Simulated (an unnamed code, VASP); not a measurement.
# PdS (linear Pd-S chain): VASP beside the unnamed code

One calculation is typed for both programs; each brings its own data sets. How far apart do they land? The structure shown is the end of the unnamed-code relaxation below.

Calculated with the unnamed code; plane waves, with VASP 6.6.1 beside it; PBE.

**1. The starting structure**

The cell holds 2 atoms: 1 Pd and 1 S. Its edges and angles: a = 7.500 Å, b = 7.500 Å, c = 4.289 Å, α = 90.0°, β = 90.0°, γ = 90.0°. Vacuum lies along a and b. The structure's axis is c.

Structure file:

```cif
data_structure
_symmetry_space_group_name_H-M 'P 1'
_symmetry_Int_Tables_number 1
_cell_length_a 7.5000
_cell_length_b 7.5000
_cell_length_c 4.2888
_cell_angle_alpha 90.000
_cell_angle_beta 90.000
_cell_angle_gamma 90.000
_cell_volume 241.24
loop_
_atom_site_label
_atom_site_type_symbol
_atom_site_fract_x
_atom_site_fract_y
_atom_site_fract_z
_atom_site_occupancy
Pd1 Pd 0.50000 0.50000 0.00000 1
S2 S 0.50000 0.50000 0.50000 1
```

**2. The unnamed code: relaxation, PBE**

The unnamed code runs on its default PAW (the set named soft_2) files.

This run makes the geometry at which the two programs are then compared.

input.yaml reads:

```yaml
crystal:
  lattice:
    - [7.5, 0.0, 0.0]
    - [0.0, 7.5, 0.0]
    - [0.0, 0.0, 4.7336]
  atoms:
    - { symbol: Pd, position: [0.5, 0.5, 0.0], spin: 0.6 }
    - { symbol: S, position: [0.5, 0.5, 0.5] }
magnetization:
  spin_polarized: true
kpoints:
  mp_grid: { grid: [1, 1, 17] }
scf:
  occupations: { method: fermi_dirac, width: 0.05 }
hamiltonian:
  xc: pbe
relax:
  cell: { fix: [a, b, alpha, beta, gamma] }
  max_steps: 60
```

Command:

```console
> dft run input.yaml --threads 4 --pin off --max-ram 8192MiB --backend cpu --events-out ev --progress --plain --runs-dir out
```

Numbers of over 12 decimals in the logs are rounded to 6 here.

The program printed:

```text
Engine: dft, x86_64-unknown-linux-gnu
Pseudopotentials: kind: paw
Pseudopotential: Pd, paw, valence charge 18, recommended cutoff 420 eV (normal), Pd.paw
Pseudopotential: S, paw, valence charge 6, recommended cutoff 420 eV (normal), S.paw
Functional definition: PBE
  parameter kappa = 0.804
  parameter beta = 0.066725
  exchange = pbe_x(kappa = kappa, mu = beta*pi^2/3)
  correlation = pbe_c(beta = beta)
Crystal: 2 atoms, lattice volume = 266.265 Å³
Basis set: ecut = 420 eV, 5207 PW (Γ), exchange–correlation on 108×108×64 points (8 copies of the dense FFT grid, shifted against one another)
Bands: 17, of which v1, the nominal top of the filled ones, is band 12 counted from 1 (11 counted from 0)
Symmetry: 16 space group operations
Space group: P4/mmm (ITA 123), of the structure as read, at distance tolerance 6.4e-5 Å
Magnetic group: BNS 123.339 (UNI 999), of the structure as read, at distance tolerance 6.4e-5 Å
k-points: 9 of 17
Non-local potential: Pd, projectors of the file, l = 0: 2, l = 1: 2, l = 2: 2, l = 3: 1
Non-local potential: S, projectors of the file, l = 0: 2, l = 1: 2, l = 2: 2
PAW form: soft (Blöchl's): semilocal exchange-correlation on the pseudo side does not see the compensation charge
PAW one-centre angular grid: Pd, 590 points (default); XC on 64 Gauss nodes
PAW one-centre angular grid: S, 110 points (default); XC on 64 Gauss nodes
Initial density: superposition of atomic densities (neutral atoms: chi_scale 0, normalization atom)
Starting moments: Σ|m| = 0.6 μB on 1 of 2 sites
Initial wavefunctions: pseudopotential atomic-orbital guess
Functional: x = pbe(κ = 0.804, μ = 0.219515), c = pbe(β = 0.066725)
SCF iter   1: F=—  HF=-7876.278106 eV  |F-HF|=—  |Δ(HF+E_count)|=         —  Δρ=3.40e-2 (↑3.40e-2 ↓3.32e-2)  dr2=2.04e1  dr2_m=1.54e-2  M=0.760 μB ∫|m|=0.761 μB  β_m=1.00  ethr=3.10e-3  ⟨swp⟩=6.0  Hψ=1663  notcnv=0
preconditioner: auto → LDOS  [metal: Δε(μ)=0.067 eV  Ē_g=6.850 eV  σ=0.050 eV  W_gap=0.31  n_scr=30 (ndim 8)  ℏωp=9.1 eV  f_vac=0.716  D(μ)=7.29/eV (n_scr^D=46)]
spin=Collinear: LDOS preconditioning applied to the charge; magnetization (m = ρ↑ − ρ↓) channel mixes plain (no charge-response kernel on spin).
SCF iter   2: F=—  HF=-7874.789968 eV  |F-HF|=—  |Δ(HF+E_count)|=    1.49e0  Δρ=2.71e-2 (↑2.06e-2 ↓2.71e-2)  dr2=1.24e1  dr2_m=3.85e-2  M=1.101 μB ∫|m|=1.102 μB  β_m=1.00  ethr=3.10e-3  ⟨swp⟩=2.1  Hψ=663  notcnv=0
SCF iter   3: F=—  HF=-7873.065449 eV  |F-HF|=—  |Δ(HF+E_count)|=    1.72e0  Δρ=1.23e-2 (↑1.23e-2 ↓5.42e-3)  dr2=1.48e0  dr2_m=8.27e-2  M=0.815 μB ∫|m|=0.815 μB  β_m=0.30  ethr=3.10e-3  ⟨swp⟩=3.7  Hψ=659  notcnv=0
SCF iter   4: F=—  HF=-7872.915658 eV  |F-HF|=—  |Δ(HF+E_count)|=   1.50e-1  Δρ=9.23e-3 (↑9.23e-3 ↓5.62e-3)  dr2=2.82e-1  dr2_m=9.35e-2  M=0.589 μB ∫|m|=0.590 μB  β_m=0.30  ethr=3.10e-3  ⟨swp⟩=2.0  Hψ=522  notcnv=0
SCF iter   5: F=—  HF=-7872.936083 eV  |F-HF|=—  |Δ(HF+E_count)|=   2.04e-2  Δρ=7.04e-3 (↑7.04e-3 ↓4.31e-3)  dr2=7.74e-2  dr2_m=7.22e-2  M=0.475 μB ∫|m|=0.476 μB  β_m=0.30  ethr=1.17e-3  ⟨swp⟩=3.1  Hψ=547  notcnv=0
SCF iter   6: F=—  HF=-7872.941423 eV  |F-HF|=—  |Δ(HF+E_count)|=   5.34e-3  Δρ=5.63e-3 (↑4.06e-3 ↓5.63e-3)  dr2=5.19e-2  dr2_m=5.34e-2  M=0.395 μB ∫|m|=0.397 μB  β_m=0.30  ethr=3.23e-4  ⟨swp⟩=2.8  Hψ=650  notcnv=0
SCF iter   7: F=—  HF=-7872.943641 eV  |F-HF|=—  |Δ(HF+E_count)|=   2.22e-3  Δρ=3.20e-3 (↑3.20e-3 ↓3.17e-3)  dr2=4.51e-3  dr2_m=2.15e-2  M=0.438 μB ∫|m|=0.439 μB  β_m=0.30  ethr=2.16e-4  ⟨swp⟩=2.0  Hψ=386  notcnv=0
SCF iter   8: F=—  HF=-7872.946906 eV  |F-HF|=—  |Δ(HF+E_count)|=   3.27e-3  Δρ=2.93e-3 (↑2.42e-3 ↓2.93e-3)  dr2=5.62e-3  dr2_m=1.70e-2  M=0.385 μB ∫|m|=0.386 μB  β_m=0.30  ethr=1.88e-5  ⟨swp⟩=2.0  Hψ=590  notcnv=0
SCF iter   9: F=—  HF=-7872.948995 eV  |F-HF|=—  |Δ(HF+E_count)|=   2.09e-3  Δρ=2.13e-3 (↑1.91e-3 ↓2.13e-3)  dr2=1.20e-3  dr2_m=9.81e-3  M=0.374 μB ∫|m|=0.375 μB  β_m=0.30  ethr=1.88e-5  ⟨swp⟩=2.0  Hψ=346  notcnv=0
Mixer restart at iter 9: flushing history
spin-set hold released at iteration 9 (site moments contracting): the magnetisation degrees of freedom join the quasi-Newton model from the next iteration; the mixer history was flushed
[...]
preconditioner: auto → Resta (q_TF=auto, 1.857 Å⁻¹)  ε∞=2.3  [insulator: Δε(μ)=0.224 eV  Ē_g=8.478 eV  σ=0.050 eV  W_gap=0.68  n_scr=22 (ndim 8)  ℏωp=9.6 eV  f_vac=0.709  D(μ)=2.26/eV (n_scr^D=8)  ε∞_Penn≈2.3  vacuum switching on, ρ_ref=5.2e-3 e/Å³]
spin=Collinear: Resta preconditioning applied to the charge; magnetization (m = ρ↑ − ρ↓) channel mixes plain (no charge-response kernel on spin).
[...]
SCF iter   8: F=-7873.528049 eV  HF=-7873.528049 eV  |F-HF|=2.10e-10  |Δ(HF+E_count)|=   1.81e-9  Δρ=3.92e-7 (↑3.92e-7 ↓3.54e-7)  dr2=3.89e-11  dr2_m=2.98e-10  M=-0.000 μB ∫|m|=0.000 μB  β_m=0.95  ethr=1.00e-12  ⟨swp⟩=1.0  Hψ=903  notcnv=0
SCF iter   9: F=-7873.528049 eV  HF=-7873.528049 eV  |F-HF|=2.18e-11  |Δ(HF+E_count)|=   1.23e-9  Δρ=9.94e-8 (↑8.89e-8 ↓9.94e-8)  dr2=3.84e-11  dr2_m=1.23e-11  M=-0.000 μB ∫|m|=0.000 μB  ethr=1.00e-12  ⟨swp⟩=1.0  Hψ=905  notcnv=0
the starting moments were not kept: the SCF closed with an absolute magnetisation of 3.0e-5 μB, where they sum to 0.6 μB in size (1 site). That is at most 0.1 of that sum. Measured as dr2_m measures the in/out step, that magnetisation stands 3.0e-10 eV from none, at or under the dr2_threshold of 2.0e-7 eV: it is no larger than a step whose dr2_m would equal this threshold.
SCF 4 converged in 9 iterations: F = -7873.528049 eV  dr2 = 3.84e-11
relax step   4: F+E_penalty+E_count = -7873.52804947 eV  Δ(F+E_penalty+E_count) = -8.684e-4 eV  max|allowed force component| = 2.445e-29 eV/Å  Δτ_max = 0.0000 Å  P = -0.029 GPa  Ω = 241.243 Å³  energy of the carried Pulay correction = +1.342e-3 eV  fix = [a, b, alpha, beta, gamma]  reactions: a -0.019, b -0.019 GPa  (9 SCF iters, dr2 threshold 2.00e-7 eV, accepted)
Basis set: ecut = 420 eV, 4679 PW (Γ), exchange–correlation on 108×108×60 points (8 copies of the dense FFT grid, shifted against one another)
Initial wavefunctions: pseudopotential atomic-orbital guess (no wavefunctions were taken with the density)
iter 1 solved again at ethr=6.55e-7 eV; its pass at ethr=3.10e-3 eV (dr2=1.57e-4 eV) is discarded
SCF iter   1: F=—  HF=-7873.526374 eV  |F-HF|=—  |Δ(HF+E_count)|=         —  Δρ=7.71e-5 (↑7.71e-5 ↓7.71e-5)  dr2=8.81e-6  dr2_m=1.32e-11  M=-0.000 μB ∫|m|=0.000 μB  β_m=0.30  ethr=6.55e-7  ⟨swp⟩=3.0  Hψ=2504  notcnv=0
preconditioner: auto → Resta (q_TF=auto, 1.857 Å⁻¹)  ε∞=2.3  [insulator: Δε(μ)=0.221 eV  Ē_g=8.473 eV  σ=0.050 eV  W_gap=0.68  n_scr=22 (ndim 8)  ℏωp=9.6 eV  f_vac=0.709  D(μ)=2.28/eV (n_scr^D=8)  ε∞_Penn≈2.3  vacuum switching on, ρ_ref=5.2e-3 e/Å³]
spin=Collinear: Resta preconditioning applied to the charge; magnetization (m = ρ↑ − ρ↓) channel mixes plain (no charge-response kernel on spin).
SCF iter   2: F=—  HF=-7873.526382 eV  |F-HF|=—  |Δ(HF+E_count)|=   7.64e-6  Δρ=5.22e-5 (↑5.22e-5 ↓5.22e-5)  dr2=3.98e-6  dr2_m=1.08e-11  M=-0.000 μB ∫|m|=0.000 μB  β_m=0.57  ethr=3.67e-8  ⟨swp⟩=2.2  Hψ=490  notcnv=0
SCF iter   3: F=—  HF=-7873.526387 eV  |F-HF|=—  |Δ(HF+E_count)|=   4.89e-6  Δρ=1.76e-5 (↑1.76e-5 ↓1.76e-5)  dr2=4.09e-6  dr2_m=8.31e-12  M=-0.000 μB ∫|m|=0.000 μB  β_m=0.43  ethr=1.66e-8  ⟨swp⟩=2.9  Hψ=518  notcnv=0
SCF iter   4: F=—  HF=-7873.526383 eV  |F-HF|=—  |Δ(HF+E_count)|=   4.20e-6  Δρ=4.58e-6 (↑4.58e-6 ↓4.58e-6)  dr2=4.14e-8  dr2_m=7.57e-12  M=-0.000 μB ∫|m|=0.000 μB  β_m=0.55  ethr=1.66e-8  ⟨swp⟩=2.3  Hψ=436  notcnv=0
SCF iter   5: F=—  HF=-7873.526256 eV  |F-HF|=—  |Δ(HF+E_count)|=   1.26e-4  Δρ=1.19e-6 (↑1.18e-6 ↓1.19e-6)  dr2=3.13e-9  dr2_m=5.50e-12  M=-0.000 μB ∫|m|=0.000 μB  β_m=0.64  ethr=1.73e-10  ⟨swp⟩=2.5  Hψ=501  notcnv=0
SCF iter   6: F=—  HF=-7873.526256 eV  |F-HF|=—  |Δ(HF+E_count)|=   3.58e-9  Δρ=1.15e-7 (↑1.10e-7 ↓1.15e-7)  dr2=6.12e-11  dr2_m=4.07e-12  M=-0.000 μB ∫|m|=0.000 μB  β_m=0.79  ethr=1.30e-11  ⟨swp⟩=2.8  Hψ=544  notcnv=0
SCF iter   7: F=-7873.526256 eV  HF=-7873.526256 eV  |F-HF|=3.64e-12  |Δ(HF+E_count)|=   2.86e-8  Δρ=4.81e-8 (↑4.81e-8 ↓4.08e-8)  dr2=1.81e-12  dr2_m=2.72e-12  M=-0.000 μB ∫|m|=0.000 μB  ethr=1.00e-12  ⟨swp⟩=6.0  Hψ=1302  notcnv=0
the starting moments were not kept: the SCF closed with an absolute magnetisation of 1.3e-5 μB, where they sum to 0.6 μB in size (1 site). That is at most 0.1 of that sum.
SCF 5 converged in 7 iterations: F = -7873.526256 eV  dr2 = 1.81e-12
relax step   5: F+E_penalty+E_count = -7873.52625635 eV  Δ(F+E_penalty+E_count) = +1.793e-3 eV  max|allowed force component| = 9.466e-29 eV/Å  Δτ_max = 0.0000 Å  P = -0.027 GPa  Ω = 241.243 Å³  fix = [a, b, alpha, beta, gamma]  reactions: a -0.018, b -0.018 GPa  stress off target by 4.47e-2 GPa on what of the cell is left free  SCF on the basis re-selected at this cell (its energy is not comparable with the rows above)  (7 SCF iters)
basis re-selected at this cell: Δ(F+E_penalty+E_count) = +1.793e-3 eV, ΔP = +0.002 GPa vs the last step (what re-selecting the basis moved, of the pressure what is left beyond the Pulay correction that the steps carried, after the strain that the cell walked since its last selection, with what the two solves' SCF thresholds leave and, on support functions, any second-order correction that the steps lacked; it is no measure of the basis error at this ecutwfc). The dense FFT grid was sized anew with the basis: this SCF ran on 54×54×30 points, the steps before it on 54×54×32, so part of this shift can come from that change (see relax.cell in the input reference). [rest of the remark cut]
SCF converged after 7 iterations
Magnetization: -0.0000 μB (12.0000 up, 12.0000 down)
Absolute magnetization: 0.0000 μB (∫|ρ↑−ρ↓|, with the PAW one-centre terms)
Spin contamination: 0.0000 ħ² per cell (⟨S²⟩ above its minimum at these occupations)
Per-site moments (μB) at R_I (Å): [(-5.3616917701173965e-6, 0.884558), (-2.2757327172988604e-7, 0.884558)]
Free energy (F): -7873.526256 eV
Harris-Foulkes:  -7873.526256 eV  (|F-HF|=3.64e-12)
Internal energy: -7873.506519 eV  (E = F + TS)
E sigma→0 (E₀):  -7873.516388 eV
Entropy (-TS):   -0.019737 eV (-9.869 meV/atom)
Fermi energy:    -3.542400 eV
--- Per-component energies (eV) ---
  E_band       = -604.910895
  E_kinetic    = 617.722367
  E_local      = -6063.239802  (includes V_loc(G=0)·N_el)
  E_nonlocal   = 245.556716
  E_hartree    = 2612.157810
  E_xc         = -262.689046
  E_vxc        = -294.634425  (∫ρ·V_xc dr)
  E_paw        = -4350.610587  (= ΣΔE_a)
  E_vpaw       = -334.631617  (= ΣTr[D̂ρ^β])
  E_aug_tail   = 0.000212  (compensation charges beyond the density's cutoff)
  E_ewald      = -672.404187
  E_smearing   = -0.019737  (= −TS)
  E_closure    = -0.000000  (closes the sum)
  Σ components = -7873.526256   (vs F -7873.526256, Δ=0.00e0)
--- Forces (eV/Å), atoms counted from 1 ---
  atom   1  Pd     0.00000000    -0.00000000     0.00000000
  atom   2  S      0.00000000     0.00000000     0.00000000
  max |Σ_I F_I| component: 2.15e-28 eV/Å
--- Stress (GPa, compression-positive) ---
       -0.017529       0.000000       0.000000
        0.000000      -0.017529       0.000000
        0.000000       0.000000      -0.044684
  P = ⅓ Tr σ = -0.0266 GPa (-0.266 kbar)
--- Relaxed structure (4 steps of the walk, 4 accepted, 1 SCFs on fresh bases) ---
  F+E_penalty+E_count = -7873.52625635 eV   max|allowed force component| = 9.466e-29 eV/Å   (the final SCF, on the basis selected at the relaxed cell)
  cell:  # Å, volume = 241.2430 Å³
    - [7.5, 0.0, 0.0]
    - [0.0, 7.5, 0.0]
    - [0.0, 0.0, 4.288764]
  atoms:
    - { symbol: Pd, position: [0.5, 0.5, 0.0] }
    - { symbol: S, position: [0.5, 0.5, 0.5] }
```

Wall time 6.3 s (4 threads of Intel Xeon Platinum 8488C (Sapphire Rapids), shared host); peak memory 0.6 GiB.

[end of part 1 of 2]

[Lines on the potential files, build, host, timing and source positions are cut from VASP's logs without a mark.]

[Logs are printed without paths, hosts, clocks, repeated set-up lines and the standing remarks that a program may print on its own settings, such as how far it seeks lower states.]

[Hosts, paths, dates, database ids (printed as entryN), source tags and the programs' standing remarks are cut or masked in the printed files.]

[VASP runs that did not converge can be left out without a line of their own.]
